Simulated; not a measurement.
Computed with DFT PBE, scalar-relativistic, plane waves, PAW. Cutoff 420 eV, Γ-centred meshes of about 0.25 Å⁻¹ or finer for metals and 0.3 Å⁻¹ for insulators (2π included), Gaussian smearing. No spin polarisation.

All energies are static (0 K, no zero-point motion).

Two forms of HPbNO₄ were relaxed alike.

1.

Space group Pmmn:1 (No. 59). a = 4.925 Å, b = 5.597 Å, c = 7.243 Å, α = 90.00°, β = 90.00°, γ = 90.00°
```
atom  site  symmetry       x       y       z
   H    2b       mm2  0.0000  0.5000  0.1932
  Pb    2a       mm2  0.5000  0.5000  0.9526
   N    2a       mm2  0.0000  0.0000  0.6365
   O    2b       mm2  0.0000  0.5000  0.0586
   O    4e       m.. 0.0000  0.1957  0.7300
   O    2a       mm2  0.0000  0.0000  0.4675
```

2.

Space group P2/c (No. 13). a = 4.606 Å, b = 6.843 Å, c = 6.206 Å, α = 90.00°, β = 92.93°, γ = 90.00°
| atom | site | symmetry | x | y | z |
| --- | --- | --- | --- | --- | --- |
| H | 2a | -1 | 0.0000 | 0.0000 | 0.5000 |
| Pb | 2f | 2 | 0.5000 | 0.1666 | 0.7500 |
| N | 2e | 2 | 0.0000 | 0.7420 | 0.7500 |
| O | 4g | 1 | 0.2080 | 0.0677 | 0.4112 |
| O | 4g | 1 | 0.1658 | 0.6673 | 0.6301 |

Question: Which is lower in energy, and by how much?

Answer: Cell 1 is lower, by 226 meV/atom. Cell 1 has space group Pmmn (No. 59), 14.3 Å³/atom and a gap of 2.75 eV on its mesh; cell 2 has space group P2/c (No. 13), 14.0 Å³/atom and a gap of 0.99 eV. Counting O atoms around H, N and Pb (those within 1.25 times the shortest such distance or 1.15 times the sum of covalent radii; the shortest distance is added where it is long for a bond), cell 1 has H 1, Pb 7 from 2.5 Å, N 3 and cell 2 has H 2, Pb 4, N 2. In cell 1, H is surrounded by 1 O at 0.97 Å, 4 O at 2.75 Å, 2 N at 2.75 Å and 4 Pb at 2.99–3.02 Å; Pb is surrounded by 4 O at 2.55–2.58 Å, 2 O at 2.80 Å, 1 N at 2.98 Å, 4 H at 2.99–3.02 Å and 1 O at 3.04 Å; around N lie 3 O at 1.22–1.29 Å, 2 H at 2.75 Å and 1 Pb at 2.98 Å; around O on a site of symmetry mm2 lie 1 H at 0.97 Å, 2 Pb at 2.58 Å and 2 Pb at 2.80 Å; 2 more sites not described. In cell 2, around H lie 2 O at 1.22 Å, 2 N at 2.35 Å, 2 O at 2.52 Å, 2 O at 2.72 Å and 4 Pb at 2.94–3.06 Å; around Pb lie 2 O at 2.35 Å, 2 O at 2.53 Å, 4 H at 2.94–3.06 Å and 2 O at 3.10 Å; N has 2 O at 1.21 Å; O on its first site is surrounded by 1 H at 1.22 Å, 1 N at 1.88 Å, 1 Pb at 2.35 Å, 3 O at 2.44–2.52 Å and 1 Pb at 2.53 Å; 1 more site not described. Both come from trial cells of a structure search, whose lowest cell (P2_1, 14.6 Å³/atom) lies 67 meV/atom below the lower of the two.

Weakly bound directions are ill-defined at this level, which has no dispersion term (Pmmn, P2/c), and this can change margins and order among such cells. Spin–orbit coupling, which can matter for Pb, is left out. Kohn–Sham gaps at this level usually fall short of measured ones. The missing spin–orbit coupling can work the other way here. With hydrogen, zero-point motion can shift such differences by 10 meV/atom or more. With atoms moved at random, cell 1 (by 56 meV/atom) fell into a lower structure. Cell 2 had no clear such test and can be a saddle point. Some types were kept out of the candidates beforehand, so the set may lack a known form.

Timing: 3 of the runs behind this (PBE cell relaxation; inputs of 14 atoms) needed 1.7 to 35 min of wall time each, on one thread of Intel Xeon Platinum 8375C (Ice Lake). Launch command: `dft run input.yaml --threads 1 --pin off --max-ram 2816MiB --backend cpu --events-out ev --progress --plain --runs-dir out`. The hosts were shared, so the times are rough. The program was a development build.
